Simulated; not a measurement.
Level of theory: DFT PBE, scalar-relativistic, plane waves, PAW, and for the lanthanide a 4f-in-core norm-conserving potential. Several structures of Pr2F3 were relaxed, and the powder pattern of one of them was computed from 10° to 70° in 2θ (λ = 1.5406 Å; lines under 1 % are left out).

Cu Kα1 powder pattern (kinematic, no thermal factors).
```tsv
2θ (°)	relative intensity
26.30	100
32.36	2
37.54	34
46.41	44
54.13	22
61.16	19
67.73	7
```

Task: Which structure gives it?
1.

Space group Pm-3m (No. 221). a = 4.788 Å, b = 4.788 Å, c = 4.788 Å, α = 90.00°, β = 90.00°, γ = 90.00°
| atom | site | symmetry | x | y | z |
| --- | --- | --- | --- | --- | --- |
| Pr | 1b | m-3m | 0.5000 | 0.5000 | 0.5000 |
| Pr | 1a | m-3m | 0.0000 | 0.0000 | 0.0000 |
| F | 3d | 4/mm.m | 0.5000 | 0.0000 | 0.0000 |

2.

Space group P-3m1 (No. 164). a = 3.819 Å, b = 3.819 Å, c = 6.927 Å, α = 90.00°, β = 90.00°, γ = 120.00°
| atom | site | symmetry | x | y | z |
| --- | --- | --- | --- | --- | --- |
| Pr | 2d | 3m. | 0.6667 | 0.3333 | 0.7846 |
| F | 2d | 3m. | 0.6667 | 0.3333 | 0.3966 |
| F | 1a | -3m. | 0.0000 | 0.0000 | 0.0000 |

3.

Space group P4/mmm (No. 123). a = 3.391 Å, b = 3.391 Å, c = 7.783 Å, α = 90.00°, β = 90.00°, γ = 90.00°
```json
{"atom": "Pr", "site": "2h", "symmetry": "4mm", "x": "0.5000", "y": "0.5000", "z": "0.2223"}
{"atom": "F", "site": "2g", "symmetry": "4mm", "x": "0.0000", "y": "0.0000", "z": "0.3239"}
{"atom": "F", "site": "1a", "symmetry": "4/mmm", "x": "0.0000", "y": "0.0000", "z": "0.0000"}
```

Result: 1. Its strongest line, at 2θ = 26.30°, has d = λ/(2 sin θ) = 3.386 Å and is the (1 1 0) reflection of the conventional Pm-3m cell with a = 4.788 Å. The others have their strongest lines at 29.9° (2); 35.1° (3).

The cells needn't be stable.

The lanthanide is trivalent by construction, without f bands, f moments or other valences.
